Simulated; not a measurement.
# CeGa₃Cu, settings compared

Launch command:

```bash
dft run input.yaml --threads 1 --pin off --max-ram 2560MiB --backend cpu --events-out ev --progress --plain --runs-dir out
```

input.yaml:

```yaml
crystal:
  lattice:
    - [0.0, 4.121503, 0.0]
    - [4.121503, 0.0, 0.0]
    - [2.060752, 2.060752, -5.249618]
  atoms:
    - { symbol: Ce, position: [0.1483, 0.1483, 0.7034] }
    - { symbol: Cu, position: [0.52047, 0.52047, 0.95906] }
    - { symbol: Ga, position: [0.89813, 0.39813, 0.20374] }
    - { symbol: Ga, position: [0.39813, 0.89813, 0.20374] }
    - { symbol: Ga, position: [0.74362, 0.74362, 0.51276] }
  symmetry: { tolerance: 0.0003 }
kpoints:
  mp_grid: { grid: [5, 5, 5], shift: [0, 0, 0] }
magnetization:
  spin_polarized: false
scf:
  occupations: { method: cold, width: 0.2133 }
hamiltonian:
  pseudopotentials: { kind: paw }
  xc: pbe
basis:
  ecutwfc: 420
output:
  forces: true
  stress: true
  eigenvalues: true
```

Origin of the cell: a known structure type with other elements, at an estimated volume, so it need not be a known compound.

Output of this run (shortened):

```
band count auto-derived: 45 (N_el = 70.0; filled up to band 35; 42 by the electrons, moments and atoms)
Pseudopotentials: kind: paw
Pseudopotential: Ce, paw, valence charge 12, recommended cutoff 420 eV (normal), Ce.paw
Pseudopotential: Cu, paw, valence charge 19, recommended cutoff 420 eV (normal), Cu.paw
Pseudopotential: Ga, paw, valence charge 13, recommended cutoff 420 eV (normal), Ga.paw
Functional definition: PBE
  exchange = pbe_x(kappa = kappa, mu = beta*pi^2/3)
  correlation = pbe_c(beta = beta)
Crystal: 5 atoms, lattice volume = 89.174 Å³
Basis set: ecut = 420 eV, 1701 PW (Γ), exchange–correlation on 60×60×90 points (8 copies of the dense FFT grid, shifted against one another)
Bands: 45, of which v1, the nominal top of the filled ones, is band 35 counted from 1 (34 counted from 0)
Symmetry: 8 space group operations
[… 8 lines left out …]
Initial density: superposition of atomic densities (chi_scale 0.1, normalization cell, long waves kept (reshape's long-wave potential 0.00 eV rms))
Functional: x = pbe(κ = 0.804, μ = 0.219515), c = pbe(β = 0.066725)
SCF iter   1: F=—  HF=-24559.550725 eV  Δρ=3.22e-1  dr2=6.98e1
SCF iter   2: F=—  HF=-24553.558915 eV  S|Δr|=    0.00e0  Δρ=1.29e-1  dr2=1.32e1  defer=41
SCF iter   3: F=—  HF=-24553.009929 eV  S|Δr|=    0.00e0  Δρ=1.36e-1  dr2=2.06e1
SCF iter   4: F=—  HF=-24552.675035 eV  S|Δr|=    0.00e0  Δρ=9.43e-2  dr2=1.02e1
SCF iter   5: F=—  HF=-24553.024970 eV  S|Δr|=    0.00e0  Δρ=8.30e-2  dr2=6.24e0
[… 5 lines left out …]
SCF iter  11: F=—  HF=-24552.174280 eV  S|Δr|=    0.00e0  Δρ=2.55e-4  dr2=5.44e-5
SCF iter  12: F=—  HF=-24552.174284 eV  S|Δr|=    0.00e0  Δρ=3.56e-4  dr2=9.24e-5
SCF iter  13: F=—  HF=-24552.174276 eV  S|Δr|=    0.00e0  Δρ=1.12e-4  dr2=8.35e-6
SCF iter  14: F=—  HF=-24552.174274 eV  S|Δr|=    0.00e0  Δρ=2.02e-5  dr2=5.60e-7
SCF iter  15: F=-24552.174274 eV  HF=-24552.174274 eV  S|Δr|=    0.00e0  Δρ=8.05e-6  dr2=7.97e-8
SCF 1 converged in 15 iterations: F = -24552.174274 eV  dr2 = 7.97e-8
SCF converged after 15 iterations
Stability not checked: this state was not tested for a lower state beside it, because cold or Methfessel-Paxton smearing, or corrected tetrahedra, fill the levels in a way that the test cannot read (fill_not_monotonic; […]
Free energy (F): -24552.174274 eV
Harris-Foulkes:  -24552.174274 eV  (|F-HF|=2.77e-8)
Internal energy: -24552.091278 eV  (E = F + TS)
E sigma→0 (E₀):  -24552.146609 eV
Entropy (-TS):   -0.082996 eV (-16.599 meV/atom)
Fermi energy:    13.483607 eV
--- Per-component energies (eV) ---
  E_band       = -415.198777
  E_kinetic    = 1023.192293
  E_local      = -11022.219836  (includes V_loc(G=0)·N_el)
  E_nonlocal   = 1610.088893
  E_hartree    = 5074.588518
  E_xc         = -525.266894
  E_vxc        = -544.119611  (∫ρ·V_xc dr)
  E_paw        = -13096.952043  (= ΣΔE_a)
  E_vpaw       = -1631.325715  (= ΣTr[D̂ρ^β])
  E_aug_tail   = -0.000058  (compensation charges beyond the density's cutoff)
  E_ewald      = -7615.522151
  E_smearing   = -0.082996  (= −TS)
  Σ components = -24552.174274   (vs F -24552.174274, Δ=0.00e0)
--- Forces (eV/Å), atoms counted from 1 ---
  atom   1  Ce     0.000000     0.000000    -0.017731
  atom   2  Cu     0.000000     0.000000    -0.067572
  atom   3  Ga     0.000000     0.000000    -0.001024
  atom   4  Ga     0.000000     0.000000    -0.001024
  atom   5  Ga    -0.000000    -0.000000     0.087307
  max |Σ_I F_I| component: 4.38e-5 eV/Å
--- Stress (GPa, compression-positive) ---
        5.648007      -0.000000       0.000000
       -0.000000       5.648007       0.000000
        0.000000       0.000000       2.483964
  P = ⅓ Tr σ = 4.5933 GPa (45.933 kbar)
```

The same input was run again with these changes:

1. `scf.occupations.method` cold → methfessel_paxton; `scf.occupations.width` 0.2133 → 0.05; `scf.n_extra_bands` default → 16
2. `scf.convergence.dr2_threshold` default → 1.0e-06
3. `scf.n_extra_bands` default → 2; `scf.algorithm` default → direct_min
4. `hamiltonian.xc` pbe → b3-lyp; `scf.max_iter` default → 50

```
 run            end  SCF iterations  P (GPa)  max force component (eV/Å)  moment (μB)  ΔE(σ→0) (meV/atom)
base      converged              15     4.59                       0.087            –                   0
   1      converged              19     4.39                       0.070            –                0.47
   2      converged              14     4.59                       0.087            –                0.00
   3    cut by time              38        –                           –            –                   –
   4  input refused               0        –                           –            –                   –
```

Energies are compared only where functional, datasets, charge and starting cell are the same.

Caveats of the base run: f shells without a U or exact exchange are poorly placed; no spin polarisation, so a magnetic state may lie lower; no spin-orbit coupling, though heavy elements are present; the k mesh is coarse if the cell is a metal; wide smearing.

Run 2: the SCF threshold is loose for forces.

Time of the base run: 25 s on 1 thread of AMD EPYC 7R43 64-Core Processor (Zen 3), on a shared host, peak memory 0.4 GiB, from the program's own first density.
